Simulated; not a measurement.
Level of theory: DFT PBE, scalar-relativistic, plane waves, PAW. All cells share a 420 eV cutoff and Γ-centred k meshes spaced at most about 0.3 Å⁻¹ (about 0.25 or finer for metals, 2π included). No spin polarisation.

All energies are static (0 K, no zero-point motion).

Question: Order these relaxed structures of Hf2SnTe2 by energy, lowest first, with the energy over the lowest of them.
A.

```
Hf Sn Te
1.0
     5.43389    0.00000    0.00000
    -2.71694    4.70588    0.00000
     0.00000    0.00000    5.66711
Hf Sn Te
2 1 2
Direct
  0.33333 0.66667 0.50000
  0.66667 0.33333 0.50000
  0.00000 0.00000 0.50000
  0.33333 0.66667 0.00000
  0.66667 0.33333 0.00000
```

B.

```
Hf Sn Te
1.0
    -2.57489    2.57489    5.25709
     2.57489   -2.57489    5.25709
     2.57489    2.57489   -5.25709
Hf Sn Te
2 1 2
Direct
  0.75000 0.25000 0.50000
  0.25000 0.75000 0.50000
  0.00000 0.00000 0.00000
  0.35506 0.35506 0.00000
  0.64494 0.64494 0.00000
```

Answer: B (0 meV/atom), A (247 meV/atom). Forms: B I4/mmm; A P6/mmm. Counting Te atoms around Hf and Sn (those within 1.25 times the shortest such distance or 1.15 times the sum of covalent radii; the shortest distance is added where it is long for a bond): B has Hf 4, Sn 10 from 3.7 Å; A has Hf 2, Sn 12 from 4.2 Å. Both come from invented guesses.

Spin–orbit coupling, which can matter for Hf and Te, is left out. Cells relaxed within their symmetry can be saddle points. Some types were kept out of the candidates beforehand, so the set may lack a known form.
